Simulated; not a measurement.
Geometry optimisation: input, command and trajectory.

```yaml
crystal:
  lattice:
    - [5.3902079375, 0.0, 0.0]
    - [-2.6951039687, 4.6680570056, 0.0]
    - [0.0, 0.0, 4.1361684838]
  atoms:
    - { symbol: Be, position: [0.5, 0.0, 0.5] }
    - { symbol: Be, position: [0.5, 0.5, 0.5] }
    - { symbol: Be, position: [0.0, 0.5, 0.5] }
    - { symbol: Ag, position: [0.0, 0.0, 0.0] }
    - { symbol: Pb, position: [0.3333333333, 0.6666666667, 0.0] }
    - { symbol: Pb, position: [0.6666666667, 0.3333333333, 0.0] }
basis:
  ecutwfc: 420
kpoints:
  mp_grid: { grid: [6, 6, 4] }
hamiltonian:
  xc: pbe
scf:
  occupations: { method: gaussian, width: 0.1 }
  lower_state_search: "off"
output:
  forces: true
  stress: true
  eigenvalues: true
relax:
  adjacent_minimum: "off"
  f_tol: 0.04
  max_steps: 70
  cell: { stress_tol: 0.4 }
```

```bash
dft run input.yaml --threads 1 --pin off --max-ram 2560MiB --backend cpu --events-out ev --progress --plain --runs-dir out
```

Method: DFT PBE, scalar-relativistic, plane waves, PAW.

Of 7 frames 7 are shown, positions in Å and forces in eV/Å; the SCF threshold varies from step to step. Steps run on the plane waves of an earlier cell, with a Pulay correction in the pressure. The basis is chosen afresh for the last frame, the zero of the energies, and at times for earlier ones too; energy and pressure can step there, also at an unchanged geometry. Where two frames share a geometry here, they differ by under 2 meV/atom and 0.3 GPa. The mark taken_back stands on steps that the optimiser undid.

```xyz
6
Lattice="5.3902 0.0000 0.0000 -2.6951 4.6681 0.0000 0.0000 0.0000 4.1362" Properties=species:S:1:pos:R:3:forces:R:3 pbc="T T T" step=1 free_energy_over_end_meV_per_atom=93.22 pressure_GPa=9.17
Be    2.6951    0.0000    2.0681    0.0000    0.0000    0.0000
Be    1.3476    2.3340    2.0681    0.0000    0.0000    0.0000
Be   -1.3476    2.3340    2.0681    0.0000    0.0000    0.0000
Ag    0.0000    0.0000    0.0000    0.0000    0.0000    0.0000
Pb    0.0000    3.1120    0.0000    0.0000    0.0000    0.0000
Pb    2.6951    1.5560    0.0000    0.0000    0.0000    0.0000
6
Lattice="5.5868 0.0000 0.0000 -2.7934 4.8383 0.0000 0.0000 0.0000 4.3345" Properties=species:S:1:pos:R:3:forces:R:3 pbc="T T T" step=2 free_energy_over_end_meV_per_atom=25.63 pressure_GPa=0.92
Be    2.7934    0.0000    2.1672    0.0000    0.0000    0.0000
Be    1.3967    2.4192    2.1672    0.0000    0.0000    0.0000
Be   -1.3967    2.4192    2.1672    0.0000    0.0000    0.0000
Ag    0.0000    0.0000    0.0000    0.0000    0.0000    0.0000
Pb    0.0000    3.2256    0.0000    0.0000    0.0000    0.0000
Pb    2.7934    1.6128    0.0000    0.0000    0.0000    0.0000
6
Lattice="5.5569 0.0000 0.0000 -2.7784 4.8124 0.0000 0.0000 0.0000 4.4572" Properties=species:S:1:pos:R:3:forces:R:3 pbc="T T T" step=3 free_energy_over_end_meV_per_atom=17.96 pressure_GPa=-0.15
Be    2.7784    0.0000    2.2286    0.0000    0.0000    0.0000
Be    1.3892    2.4062    2.2286    0.0000    0.0000    0.0000
Be   -1.3892    2.4062    2.2286    0.0000    0.0000    0.0000
Ag    0.0000    0.0000    0.0000    0.0000    0.0000    0.0000
Pb    0.0000    3.2083    0.0000    0.0000    0.0000    0.0000
Pb    2.7784    1.6041    0.0000    0.0000    0.0000    0.0000
6
Lattice="5.4443 0.0000 0.0000 -2.7221 4.7149 0.0000 0.0000 0.0000 4.6594" Properties=species:S:1:pos:R:3:forces:R:3 pbc="T T T" step=4 free_energy_over_end_meV_per_atom=3.26 pressure_GPa=-0.08
Be    2.7221    0.0000    2.3297    0.0000    0.0000    0.0000
Be    1.3611    2.3574    2.3297    0.0000    0.0000    0.0000
Be   -1.3611    2.3574    2.3297    0.0000    0.0000    0.0000
Ag    0.0000    0.0000    0.0000    0.0000    0.0000    0.0000
Pb    0.0000    3.1432    0.0000    0.0000    0.0000    0.0000
Pb    2.7221    1.5716    0.0000    0.0000    0.0000    0.0000
6
Lattice="5.3283 0.0000 0.0000 -2.6642 4.6145 0.0000 0.0000 0.0000 4.8610" Properties=species:S:1:pos:R:3:forces:R:3 pbc="T T T" step=5 free_energy_over_end_meV_per_atom=6.65 pressure_GPa=0.23 taken_back
Be    2.6642    0.0000    2.4305    0.0000    0.0000    0.0000
Be    1.3321    2.3072    2.4305    0.0000    0.0000    0.0000
Be   -1.3321    2.3072    2.4305    0.0000    0.0000    0.0000
Ag    0.0000    0.0000    0.0000    0.0000    0.0000    0.0000
Pb    0.0000    3.0763    0.0000    0.0000    0.0000    0.0000
Pb    2.6642    1.5382    0.0000    0.0000    0.0000    0.0000
6
Lattice="5.4017 0.0000 0.0000 -2.7008 4.6780 0.0000 0.0000 0.0000 4.7363" Properties=species:S:1:pos:R:3:forces:R:3 pbc="T T T" step=6 free_energy_over_end_meV_per_atom=1.41 pressure_GPa=-0.12
Be    2.7008    0.0000    2.3681    0.0000    0.0000    0.0000
Be    1.3504    2.3390    2.3681    0.0000    0.0000    0.0000
Be   -1.3504    2.3390    2.3681    0.0000    0.0000    0.0000
Ag    0.0000    0.0000    0.0000    0.0000    0.0000    0.0000
Pb    0.0000    3.1186    0.0000    0.0000    0.0000    0.0000
Pb    2.7008    1.5593    0.0000    0.0000    0.0000    0.0000
6
Lattice="5.4017 0.0000 0.0000 -2.7008 4.6780 0.0000 0.0000 0.0000 4.7363" Properties=species:S:1:pos:R:3:forces:R:3 pbc="T T T" step=7 free_energy_over_end_meV_per_atom=0.00 pressure_GPa=0.00
Be    2.7008    0.0000    2.3681    0.0000    0.0000    0.0000
Be    1.3504    2.3390    2.3681    0.0000    0.0000    0.0000
Be   -1.3504    2.3390    2.3681    0.0000    0.0000    0.0000
Ag    0.0000    0.0000    0.0000    0.0000    0.0000    0.0000
Pb    0.0000    3.1186    0.0000    0.0000    0.0000    0.0000
Pb    2.7008    1.5593    0.0000    0.0000    0.0000    0.0000
```

The start puts this composition into another compound's structure type, which needn't suit it. At the end the space group is P6/mmm (tolerance 0.05 Å).

It took 40 s on 1 thread of Arm Neoverse V1 (shared host), peak memory 0.41 GiB.

The k mesh is coarse. Spin–orbit coupling is left out, which can shift energies with elements as heavy as these.